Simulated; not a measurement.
All numbers below come from an electronic-structure code, DFT PBE, scalar-relativistic, plane waves, PAW. All cells share a 420 eV cutoff and Γ-centred k meshes spaced at most about 0.3 Å⁻¹ (about 0.25 or finer for metals, 2π included). Collinear spin in cells that started with moments and kept them past the coarse steps, no spin elsewhere.

All energies are static (0 K, no zero-point motion).

Two forms of Al3VF were relaxed alike.

1. (site moments V 2.0 μB)

```xyz
5
Lattice="-2.3895 2.4825 3.2198 2.3895 -2.4825 3.2198 2.3895 2.4825 -3.2198" Properties=species:S:1:pos:R:3 pbc="T T T"
Al    0.0000    0.0000    1.9543
Al    0.0000    0.0000    4.4854
Al    0.0000    2.4825    0.0000
V     2.3895    0.0000    0.0000
F     0.0000    0.0000    0.0000
```

2. (no spin)

```xyz
5
Lattice="4.1768 0.0000 0.0000 0.0000 4.1768 0.0000 0.0000 0.0000 4.1768" Properties=species:S:1:pos:R:3 pbc="T T T"
Al    2.0884    2.0884    0.0000
Al    0.0000    2.0884    2.0884
Al    2.0884    0.0000    2.0884
V     0.0000    0.0000    0.0000
F     2.0884    2.0884    2.0884
```

Question: Which would you expect to be lower, and how large is the difference?

Answer: Cell 1 is lower, by 85 meV/atom. Cell 1 has space group Immm (No. 71), 15.3 Å³/atom and no gap on its mesh; cell 2 has the antiperovskite type, space group Pm-3m (No. 221), 14.6 Å³/atom and no gap. Counting Al or V atoms around F (for each partner element, those within 1.25 times its shortest distance or 1.15 times the sum of covalent radii, where it is the nearest in units of that sum or under 1.3), cell 1 has F 4 and cell 2 has F 6. Their magnetic states differ too, which can make part of the margin. The lower one is the more open, so pressure narrows the difference. In cell 1, around Al on a site of symmetry mm2 lie 1 F at 1.95 Å, 1 Al at 2.53 Å, 2 Al at 2.70 Å and 2 V at 2.79 Å; V is surrounded by 2 F at 2.39 Å and 4 Al at 2.79 Å; F is surrounded by 2 Al at 1.95 Å, 2 V at 2.39 Å and 2 Al at 2.48 Å; 1 more site not described. In cell 2, around Al lie 2 F at 2.09 Å, 4 V at 2.95 Å and 8 Al at 2.95 Å; V is surrounded by 12 Al at 2.95 Å; around F lie 6 Al at 2.09 Å. Both come from invented guesses.

No Hubbard U is applied to the 3d shell of V. Another magnetic order may lie lower. Trial moments died out on the coarse mesh in Pm-3m; another magnetic start might hold. Cells relaxed within their symmetry can be saddle points.

Wall time of the runs with 5 atoms in the input, where recorded: PBE single point, 4.7 s; PBE cell relaxation (2 runs), 25 s to 5.4 min each. They ran on one thread of Arm Neoverse V2. Launch command: `dft run input.yaml --threads 1 --pin off --max-ram 2560MiB --backend cpu --events-out ev --progress --plain --runs-dir out`. The times give a sense of scale, and aren't a controlled comparison. The hosts were shared, and the program was a development build.
